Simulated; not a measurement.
# What a trial cell of Cs3Co relaxes into

Computed with an electronic-structure code, DFT PBE, scalar-relativistic, plane waves, PAW. Cutoff 420 eV, Γ-centred k mesh, Gaussian smearing, collinear spin, first started from parallel moments.

The start puts Cs3Co on the anti-BiF3 (D0_3) structure type (Fm-3m, No. 225), with Co in place of Bi, Cs in place of F, at a guessed volume.

```xyz
4
Lattice="0.0000 4.3730 4.3730 4.3730 0.0000 4.3730 4.3730 4.3730 0.0000" Properties=species:S:1:pos:R:3 pbc="T T T"
Cs    4.3730    4.3730    4.3730
Cs    2.1865    2.1865    2.1865
Cs    6.5596    6.5596    6.5596
Co    0.0000    0.0000    0.0000
```

Cell and atoms relax at zero pressure; the relaxation can't lower the symmetry of the start.

Energies over the elements count from the elements' standard structures at the same level, with no empirical corrections.

(1) Describe the relaxed structure.

(2) What are its volume, energy, gap and moment?

Answers

(1) It keeps Fm-3m (No. 225). The result has the BiF3 (D0_3) structure. Conventional cell: a = 9.976 Å. Cs on Wyckoff site b (1 atom of the primitive cell) has 8 Cs at 4.32 Å and 6 Co at 4.99 Å; Cs on Wyckoff site c (2 atoms of the primitive cell) is coordinated by 4 Co at 4.32 Å, 4 Cs at 4.32 Å and 6 Cs at 4.99 Å; Co has 8 Cs at 4.32 Å and 6 Cs at 4.99 Å.

```
Cs Co
1.0
     0.00000    4.98793    4.98793
     4.98793    0.00000    4.98793
     4.98793    4.98793    0.00000
Cs Co
3 1
Direct
  0.50000 0.50000 0.50000
  0.25000 0.25000 0.25000
  0.75000 0.75000 0.75000
  0.00000 0.00000 0.00000
```

(2) The volume per atom is 62.05 Å³. The density is 3.06 g/cm³ and the energy over the elements is 0.87 eV/atom. The gap on the 8×8×8 mesh is 0 eV (a metal). The net moment per atom is 0.47 μB and the largest site moment is 2.15 μB.

The final run used a 8×8×8 mesh on its 4-atom cell and 0.10 eV smearing. For metals, differences of a few meV/atom aren't resolved. A structure relaxed within its symmetry needn't be a true minimum.

Cost: 3 runs of about 8.4 core-minutes in all, on Arm Neoverse V1 (shared hosts).